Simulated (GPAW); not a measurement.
# Settings that the conductance of a Sb chain with one N atom in line needs

Wanted: a convergence study of zero-bias transport through a Sb chain with one N atom in line, with run times.

Calculated with GPAW 26.7.0; GPAW LCAO, PAW setups; Landauer transmission from Green's functions with principal layers (ASE), zero bias.

### 1. The structure

The cell holds 9 atoms: 8 Sb and 1 N. Its edges and angles: a = 9.000 Å, b = 9.000 Å, c = 23.142 Å, α = 90.0°, β = 90.0°, γ = 90.0°. Regions: left lead, 4 atoms (4 Sb); channel, 1 atom (1 N); right lead, 4 atoms (4 Sb). Vacuum lies along a and b. The structure is stacked along c, and the current runs across the ab planes.

### 2. The reference run

All settings start at ordinary values; they are then varied in turn, with meshes following the cell where its length changes.

File run.py:

```python
import json
import numpy as np
from ase import Atoms
from ase.transport.calculators import TransportCalculator
from gpaw import GPAW, FermiDirac
from gpaw.lcao.tools import get_lcao_hamiltonian
from scipy.linalg import eigh

# The junction with lead layers at both ends, along the third cell vector
device = Atoms(
    ['Sb', 'Sb', 'Sb', 'Sb', 'N', 'Sb', 'Sb', 'Sb', 'Sb'],
    positions=[
        [4.50000, 4.50000, 1.37500],
        [4.50000, 4.50000, 4.12500],
        [4.50000, 4.50000, 6.87500],
        [4.50000, 4.50000, 9.62500],
        [4.50000, 4.50000, 11.57090],
        [4.50000, 4.50000, 13.51680],
        [4.50000, 4.50000, 16.26680],
        [4.50000, 4.50000, 19.01680],
        [4.50000, 4.50000, 21.76680]],
    cell=[[9.0, 0.0, 0.0], [0.0, 9.0, 0.0], [0.0, 0.0, 23.1418]],
    pbc=True)

# One principal layer of the lead: the first 2 atoms of the device
lead = Atoms(
    ['Sb', 'Sb'],
    positions=[
        [4.50000, 4.50000, 1.37500],
        [4.50000, 4.50000, 4.12500]],
    cell=[[9.0, 0.0, 0.0], [0.0, 9.0, 0.0], [0.0, 0.0, 5.5]],
    pbc=True)

settings = dict(mode='lcao', basis='dzp', xc='PBE', h=0.18,
                occupations=FermiDirac(0.1), maxiter=250,
                mixer=dict(beta=0.1, nmaxold=8, weight=100.0),
                convergence=dict(density=0.0001))
energies = np.arange(-2, 2 + 1e-9, 0.05)
eta = 0.0001
n1, n2 = 1, 1
# k and -k transmit alike, so half of the mesh across the current serves
mesh = [(i, j) for i in range(n1) for j in range(n2) if (i, j) <= (-i % n1, -j % n2)]
weights = np.array([1 if (i, j) == (-i % n1, -j % n2) else 2 for i, j in mesh]) / (n1 * n2)

# [... helper functions left out ...]
fermi_lead = ground_state(lead, (1, 1, 20), 'lead.txt')
fermi_device = ground_state(device, (1, 1, 4), 'device.txt')
# [... loop over the mesh left out, but for ...]
        # Shift the lead onto the potential of the device's first layer
        shift = ((H[:, 0, 0] - H0[:, 0, 0]) / S0[0, 0]).real.mean()
# [...]
kT = 8.617333e-5 * 300
bias = [0.1, 0.2, 0.5, 1.0, 1.5, 2.0]
# [... integrals and printing left out ...]
```

Started as:

```
OMP_NUM_THREADS=1 OPENBLAS_NUM_THREADS=1 python run.py
```

What it wrote:

```text
basis functions: device 197, principal layer 46
Fermi level: lead -3.1684 eV, device -3.0865 eV; lead shifted by -0.0699 eV
largest coupling past the next layer 7.85e-05 eV, largest misfit of the first layer 0.042 eV
  E-E_F (eV)   T (one spin)  [channel counts left out]
    -2.000    5.0610e-01
    -1.950    5.0667e-01
    -1.900    5.0718e-01
    -1.850    5.0766e-01
    -1.800    5.0810e-01
    -1.750    5.0850e-01
    -1.700    5.0888e-01
    -1.650    5.3190e-01
    -1.600    6.6789e-01
    -1.550    8.6545e-01
    -1.500    1.0892e+00
    -1.450    1.2960e+00
    -1.400    1.4618e+00
    -1.350    1.5844e+00
    -1.300    1.6723e+00
    -1.250    1.7362e+00
[...]
1.650    2.4227e+00
     1.700    2.3681e+00
     1.750    2.2761e+00
     1.800    2.1119e+00
     1.850    1.7911e+00
     1.900    1.0594e+00
     1.950    5.0653e-01
     2.000    5.0431e-01
conductance at 300 K: 2.3641 G0 a cell; thermopower -0.4201 uV/K
current from the zero-bias T(E) at 0.1 V: 18.317 uA
current from the zero-bias T(E) at 0.2 V: 36.631 uA
current from the zero-bias T(E) at 0.5 V: 91.527 uA
current from the zero-bias T(E) at 1.0 V: 182.58 uA
current from the zero-bias T(E) at 1.5 V: 272.26 uA
current from the zero-bias T(E) at 2.0 V: 359.52 uA
```

Wall time 31 s (1 thread of Arm Neoverse V2, shared host); peak memory 1.1 GiB.

This step gave:

```
conductance                                    : 2.364 G₀
largest coupling past the next principal layer : 7.85e-5 eV
largest misfit of the first principal layer    : 0.04220 eV
shift that aligns the lead                     : -0.06991 eV
basis functions of the junction                : 197
basis functions of a principal layer           : 46
transmission at the Fermi level (one spin)     : 2.364
```

One spin. Table of transmission, zone mean by energy, zero at the Fermi level:

| energy (eV) | transmission, zone mean |
| --- | --- |
| -2.000 | 0.506 |
| -1.800 | 0.508 |
| -1.600 | 0.668 |
| -1.400 | 1.46 |
| -1.200 | 1.78 |
| -1.000 | 1.93 |
| -0.800 | 2.07 |
| -0.600 | 2.19 |
| -0.400 | 2.28 |
| -0.200 | 2.33 |
| 0.000 | 2.36 |
| 0.200 | 2.39 |
| 0.400 | 2.42 |
| 0.600 | 2.45 |
| 0.800 | 2.48 |
| 1.000 | 2.50 |
| 1.200 | 2.51 |
| 1.250 | 2.51 |
| 1.400 | 2.51 |
| 1.600 | 2.46 |
| 1.800 | 2.11 |
| 2.000 | 0.504 |

Not self-consistent under bias; the bias window is split evenly. Table of current through one cell, from the zero-bias transmission by bias:

| bias (V) | current through one cell, from the zero-bias transmission (μA) |
| --- | --- |
| 0.100 | 18.3 |
| 0.200 | 36.6 |
| 0.500 | 91.5 |
| 1.000 | 183 |
| 1.500 | 272 |
| 2.000 | 360 |

Couplings past the next layer reach 7.9e-5 eV, small enough to drop; the matrix elements of the cell's first layer differ from the bulk lead's by up to 0.042 eV. That layer keeps its own values in the calculation, and only beyond it is the lead taken as perfect. The Fermi levels of lead and junction count from different zeros of potential, one for each periodic cell; with both set to zero, the small remaining shift is what aligns them. By hand: G = 2.364 × 77.48 μS = 183 μS, a resistance of 5.46 kΩ; at 0.1 V a linear junction would pass 18.3 μA, and the integral over the bias window gives 18.3 μA.

### 3. Varying the periods in a principal layer

A principal layer must be long enough that orbitals couple only to the neighbouring layers.

Edit run.py of step 2 so:

```diff
@@ -24,9 +24,8 @@
 
-# One principal layer of the lead: the first 2 atoms of the device
+# One principal layer of the lead: the first 1 atoms of the device
 lead = Atoms(
-    ['Sb', 'Sb'],
+    ['Sb'],
     positions=[
-        [4.50000, 4.50000, 1.37500],
-        [4.50000, 4.50000, 4.12500]],
-    cell=[[9.0, 0.0, 0.0], [0.0, 9.0, 0.0], [0.0, 0.0, 5.5]],
+        [4.50000, 4.50000, 1.37500]],
+    cell=[[9.0, 0.0, 0.0], [0.0, 9.0, 0.0], [0.0, 0.0, 2.75]],
     pbc=True)
@@ -45,3 +44,3 @@
 # [... helper functions left out ...]
-fermi_lead = ground_state(lead, (1, 1, 20), 'lead.txt')
+fermi_lead = ground_state(lead, (1, 1, 40), 'lead.txt')
 fermi_device = ground_state(device, (1, 1, 4), 'device.txt')
```

What it wrote:

```text
LinAlgError: The leading minor of order 21 of B is not positive definite. The factorization of B could not be completed and no eigenvalues or eigenvectors were computed.
```

Run time: 29 s. Hardware: 1 thread; peak memory 1.1 GiB.

The run ended with an error.

The program's message: “LinAlgError: The leading minor of order 21 of B is not positive definite. The factorization of B could not be completed and no eigenvalues or eigenvectors were computed.”

### 4. Varying the periods in a principal layer

Edit run.py of step 3 so:

```diff
@@ -24,8 +24,10 @@
 
-# One principal layer of the lead: the first 1 atoms of the device
+# One principal layer of the lead: the first 3 atoms of the device
 lead = Atoms(
-    ['Sb'],
+    ['Sb', 'Sb', 'Sb'],
     positions=[
-        [4.50000, 4.50000, 1.37500]],
-    cell=[[9.0, 0.0, 0.0], [0.0, 9.0, 0.0], [0.0, 0.0, 2.75]],
+        [4.50000, 4.50000, 1.37500],
+        [4.50000, 4.50000, 4.12500],
+        [4.50000, 4.50000, 6.87500]],
+    cell=[[9.0, 0.0, 0.0], [0.0, 9.0, 0.0], [0.0, 0.0, 8.25]],
     pbc=True)
@@ -44,3 +46,3 @@
 # [... helper functions left out ...]
-fermi_lead = ground_state(lead, (1, 1, 40), 'lead.txt')
+fermi_lead = ground_state(lead, (1, 1, 14), 'lead.txt')
 fermi_device = ground_state(device, (1, 1, 4), 'device.txt')
```

What it wrote:

```text
basis functions: device 197, principal layer 69
Fermi level: lead -3.1599 eV, device -3.0865 eV; lead shifted by -0.0395 eV
largest coupling past the next layer 3.12e-09 eV, largest misfit of the first layer 0.079 eV
  E-E_F (eV)   T (one spin)  [channel counts left out]
    -2.000    5.0563e-01
    -1.950    5.0641e-01
    -1.900    5.0713e-01
    -1.850    5.0781e-01
    -1.800    5.0844e-01
    -1.750    5.0904e-01
    -1.700    5.0960e-01
    -1.650    5.2007e-01
    -1.600    6.8624e-01
    -1.550    8.9341e-01
    -1.500    1.1056e+00
    -1.450    1.2939e+00
    -1.400    1.4465e+00
    -1.350    1.5644e+00
    -1.300    1.6544e+00
    -1.250    1.7241e+00
[...]
1.650    2.4085e+00
     1.700    2.3518e+00
     1.750    2.2614e+00
     1.800    2.1093e+00
     1.850    1.8300e+00
     1.900    1.2323e+00
     1.950    5.0730e-01
     2.000    5.0694e-01
conductance at 300 K: 2.3659 G0 a cell; thermopower -0.4839 uV/K
current from the zero-bias T(E) at 0.1 V: 18.33 uA
current from the zero-bias T(E) at 0.2 V: 36.656 uA
current from the zero-bias T(E) at 0.5 V: 91.57 uA
current from the zero-bias T(E) at 1.0 V: 182.57 uA
current from the zero-bias T(E) at 1.5 V: 272.21 uA
current from the zero-bias T(E) at 2.0 V: 359.61 uA
```

Elapsed: 33 s, on 1 thread; peak memory 1.1 GiB.

Numbers from this step:

```
conductance                                    : 2.366 G₀
largest coupling past the next principal layer : 3.12e-9 eV
largest misfit of the first principal layer    : 0.07872 eV
shift that aligns the lead                     : -0.03952 eV
basis functions of a principal layer           : 69
transmission at the Fermi level (one spin)     : 2.366
```

One spin. The transmission, zone mean by energy, zero at the Fermi level:

energy (eV), transmission, zone mean and a bar from the least value:
```
    -2.00       0.51 
    -1.90       0.51 
    -1.80       0.51 
    -1.70       0.51 
    -1.55       0.89 ######
    -1.45       1.29 ############
    -1.35       1.56 ################
    -1.25       1.72 ##################
    -1.15       1.83 ####################
    -1.05       1.91 #####################
    -0.90       2.01 #######################
    -0.80       2.08 #######################
    -0.70       2.14 ########################
    -0.60       2.19 #########################
    -0.50       2.24 ##########################
    -0.40       2.27 ##########################
    -0.25       2.32 ###########################
    -0.15       2.34 ###########################
    -0.05       2.36 ############################
     0.00       2.37 ############################
     0.05       2.37 ############################
     0.15       2.39 ############################
     0.25       2.40 ############################
     0.40       2.42 #############################
     0.50       2.44 #############################
     0.60       2.45 #############################
     0.70       2.46 #############################
     0.80       2.48 #############################
     0.90       2.49 ##############################
     1.05       2.50 ##############################
     1.15       2.51 ##############################
     1.25       2.51 ##############################
     1.35       2.51 ##############################
     1.45       2.50 ##############################
     1.55       2.47 #############################
     1.70       2.35 ############################
     1.80       2.11 ########################
     1.90       1.23 ###########
     2.00       0.51
```

Not self-consistent under bias; the bias window is split evenly. Table of current through one cell, from the zero-bias transmission by bias:

| bias (V) | current through one cell, from the zero-bias transmission (μA) |
| --- | --- |
| 0.100 | 18.3 |
| 0.200 | 36.7 |
| 0.500 | 91.6 |
| 1.000 | 183 |
| 1.500 | 272 |
| 2.000 | 360 |

The conductance equals that of the base run to 0.2 %. Couplings past the next layer reach 3.1e-9 eV, small enough to drop; the matrix elements of the cell's first layer differ from the bulk lead's by up to 0.079 eV. That layer keeps its own values in the calculation, and only beyond it is the lead taken as perfect.

### 5. Convergence in the periods in a principal layer

The runs and the base run on one axis.

This step: convergence of the conductance (GPAW 26.7.0).

The conductance stays at 2.36 G₀ for periods in a principal layer from 2 to 3.

### 6. Varying the density threshold: conv = 0.1

The Hamiltonian is taken from the last density. The density threshold is one of the tests that end the cycle; the energy must settle too, so a loose value may not be the test that decides.

This step: GPAW LCAO, PAW setups; Landauer transmission from Green's functions with principal layers (ASE), zero bias (GPAW 26.7.0).

Edit run.py of step 4 so:

```diff
@@ -24,10 +24,9 @@
 
-# One principal layer of the lead: the first 3 atoms of the device
+# One principal layer of the lead: the first 2 atoms of the device
 lead = Atoms(
-    ['Sb', 'Sb', 'Sb'],
+    ['Sb', 'Sb'],
     positions=[
         [4.50000, 4.50000, 1.37500],
-        [4.50000, 4.50000, 4.12500],
-        [4.50000, 4.50000, 6.87500]],
-    cell=[[9.0, 0.0, 0.0], [0.0, 9.0, 0.0], [0.0, 0.0, 8.25]],
+        [4.50000, 4.50000, 4.12500]],
+    cell=[[9.0, 0.0, 0.0], [0.0, 9.0, 0.0], [0.0, 0.0, 5.5]],
     pbc=True)
@@ -37,3 +36,3 @@
                 mixer=dict(beta=0.1, nmaxold=8, weight=100.0),
-                convergence=dict(density=0.0001))
+                convergence=dict(density=0.1))
 energies = np.arange(-2, 2 + 1e-9, 0.05)
@@ -46,3 +45,3 @@
 # [... helper functions left out ...]
-fermi_lead = ground_state(lead, (1, 1, 14), 'lead.txt')
+fermi_lead = ground_state(lead, (1, 1, 20), 'lead.txt')
 fermi_device = ground_state(device, (1, 1, 4), 'device.txt')
```

What it wrote:

```text
basis functions: device 197, principal layer 46
Fermi level: lead -3.1696 eV, device -3.0899 eV; lead shifted by -0.0756 eV
largest coupling past the next layer 7.85e-05 eV, largest misfit of the first layer 0.064 eV
  E-E_F (eV)   T (one spin)  [channel counts left out]
    -2.000    5.0808e-01
    -1.950    5.0867e-01
    -1.900    5.0921e-01
    -1.850    5.0970e-01
    -1.800    5.1015e-01
    -1.750    5.1057e-01
    -1.700    5.1095e-01
    -1.650    5.3931e-01
    -1.600    6.6624e-01
    -1.550    8.6649e-01
    -1.500    1.1080e+00
    -1.450    1.3376e+00
    -1.400    1.5197e+00
    -1.350    1.6483e+00
    -1.300    1.7340e+00
    -1.250    1.7903e+00
[...]
1.650    2.4241e+00
     1.700    2.3687e+00
     1.750    2.2731e+00
     1.800    2.0977e+00
     1.850    1.7452e+00
     1.900    9.1737e-01
     1.950    5.0597e-01
     2.000    5.0247e-01
conductance at 300 K: 2.3634 G0 a cell; thermopower -0.5681 uV/K
current from the zero-bias T(E) at 0.1 V: 18.311 uA
current from the zero-bias T(E) at 0.2 V: 36.618 uA
current from the zero-bias T(E) at 0.5 V: 91.475 uA
current from the zero-bias T(E) at 1.0 V: 182.35 uA
current from the zero-bias T(E) at 1.5 V: 271.7 uA
current from the zero-bias T(E) at 2.0 V: 358.8 uA
```

The job ended after 25 s (1 thread; peak memory 1.1 GiB).

This step gave:

* conductance: 2.363 G₀
* largest coupling past the next principal layer: 7.85e-5 eV
* largest misfit of the first principal layer: 0.06375 eV
* shift that aligns the lead: -0.07563 eV
* basis functions of a principal layer: 46
* transmission at the Fermi level (one spin): 2.364

One spin. The transmission, zone mean by energy, zero at the Fermi level:

energy (eV), transmission, zone mean and a bar from the least value:
```
    -2.00       0.51 
    -1.90       0.51 
    -1.80       0.51 
    -1.70       0.51 
    -1.55       0.87 #####
    -1.45       1.34 ############
    -1.35       1.65 #################
    -1.25       1.79 ###################
    -1.15       1.86 ####################
    -1.05       1.90 #####################
    -0.90       1.98 ######################
    -0.80       2.04 #######################
    -0.70       2.10 ########################
    -0.60       2.16 #########################
    -0.50       2.21 ##########################
    -0.40       2.26 ##########################
    -0.25       2.31 ###########################
    -0.15       2.33 ###########################
    -0.05       2.35 ############################
     0.00       2.36 ############################
     0.05       2.37 ############################
     0.15       2.39 ############################
     0.25       2.41 ############################
     0.40       2.43 #############################
     0.50       2.45 #############################
     0.60       2.46 #############################
     0.70       2.48 #############################
     0.80       2.49 ##############################
     0.90       2.50 ##############################
     1.05       2.51 ##############################
     1.15       2.51 ##############################
     1.20       2.52 ##############################
     1.25       2.51 ##############################
     1.35       2.51 ##############################
     1.45       2.50 ##############################
     1.55       2.48 #############################
     1.70       2.37 ############################
     1.80       2.10 ########################
     1.90       0.92 ######
     2.00       0.50
```

Not self-consistent under bias; the bias window is split evenly. The current through one cell, from the zero-bias transmission by bias:

| bias (V) | current through one cell, from the zero-bias transmission (μA) |
| --- | --- |
| 0.100 | 18.3 |
| 0.200 | 36.6 |
| 0.500 | 91.5 |
| 1.000 | 182 |
| 1.500 | 272 |
| 2.000 | 359 |

The conductance equals that of the base run to 0.2 %.

### 7. Varying the density threshold: conv = 0.01

Edit run.py of step 6 so:

```diff
@@ -36,3 +36,3 @@
                 mixer=dict(beta=0.1, nmaxold=8, weight=100.0),
-                convergence=dict(density=0.1))
+                convergence=dict(density=0.01))
 energies = np.arange(-2, 2 + 1e-9, 0.05)
```

What it wrote:

```text
basis functions: device 197, principal layer 46
Fermi level: lead -3.1696 eV, device -3.0899 eV; lead shifted by -0.0756 eV
largest coupling past the next layer 7.85e-05 eV, largest misfit of the first layer 0.064 eV
  E-E_F (eV)   T (one spin)  [channel counts left out]
    -2.000    5.0808e-01
    -1.950    5.0867e-01
    -1.900    5.0921e-01
    -1.850    5.0970e-01
    -1.800    5.1015e-01
    -1.750    5.1057e-01
    -1.700    5.1095e-01
    -1.650    5.3931e-01
    -1.600    6.6624e-01
    -1.550    8.6649e-01
    -1.500    1.1080e+00
    -1.450    1.3376e+00
    -1.400    1.5197e+00
    -1.350    1.6483e+00
    -1.300    1.7340e+00
    -1.250    1.7903e+00
[...]
1.650    2.4241e+00
     1.700    2.3687e+00
     1.750    2.2731e+00
     1.800    2.0977e+00
     1.850    1.7452e+00
     1.900    9.1737e-01
     1.950    5.0597e-01
     2.000    5.0247e-01
conductance at 300 K: 2.3634 G0 a cell; thermopower -0.5681 uV/K
current from the zero-bias T(E) at 0.1 V: 18.311 uA
current from the zero-bias T(E) at 0.2 V: 36.618 uA
current from the zero-bias T(E) at 0.5 V: 91.475 uA
current from the zero-bias T(E) at 1.0 V: 182.35 uA
current from the zero-bias T(E) at 1.5 V: 271.7 uA
current from the zero-bias T(E) at 2.0 V: 358.8 uA
```

The job ended after 25 s (1 thread; peak memory 1.1 GiB).

One spin. Table of transmission, zone mean by energy, zero at the Fermi level:

| energy (eV) | transmission, zone mean |
| --- | --- |
| -2.00 | 0.508 |
| -1.90 | 0.509 |
| -1.80 | 0.510 |
| -1.70 | 0.511 |
| -1.55 | 0.866 |
| -1.45 | 1.34 |
| -1.35 | 1.65 |
| -1.25 | 1.79 |
| -1.15 | 1.86 |
| -1.05 | 1.90 |
| -0.90 | 1.98 |
| -0.80 | 2.04 |
| -0.70 | 2.10 |
| -0.60 | 2.16 |
| -0.50 | 2.21 |
| -0.40 | 2.26 |
| -0.25 | 2.31 |
| -0.15 | 2.33 |
| -0.05 | 2.35 |
| 0.00 | 2.36 |
| 0.05 | 2.37 |
| 0.15 | 2.39 |
| 0.25 | 2.41 |
| 0.40 | 2.43 |
| 0.50 | 2.45 |
| 0.60 | 2.46 |
| 0.70 | 2.48 |
| 0.80 | 2.49 |
| 0.90 | 2.50 |
| 1.05 | 2.51 |
| 1.15 | 2.51 |
| 1.20 | 2.52 |
| 1.25 | 2.51 |
| 1.35 | 2.51 |
| 1.45 | 2.50 |
| 1.55 | 2.48 |
| 1.70 | 2.37 |
| 1.80 | 2.10 |
| 1.90 | 0.917 |
| 2.00 | 0.502 |

Not self-consistent under bias; the bias window is split evenly. The current through one cell, from the zero-bias transmission by bias:

| bias (V) | current through one cell, from the zero-bias transmission (μA) |
| --- | --- |
| 0.100 | 18.3 |
| 0.200 | 36.6 |
| 0.500 | 91.5 |
| 1.000 | 182 |
| 1.500 | 272 |
| 2.000 | 359 |

The conductance equals that of the base run to 0.2 %.

[end of part 1 of 3]

[Logs are printed without paths, hosts, clocks, repeated set-up lines and the standing remarks that a program may print on its own settings, such as how far it seeks lower states.]

[Hosts, paths, dates, database ids (printed as entryN), source tags and the programs' standing remarks are cut or masked in the printed files.]
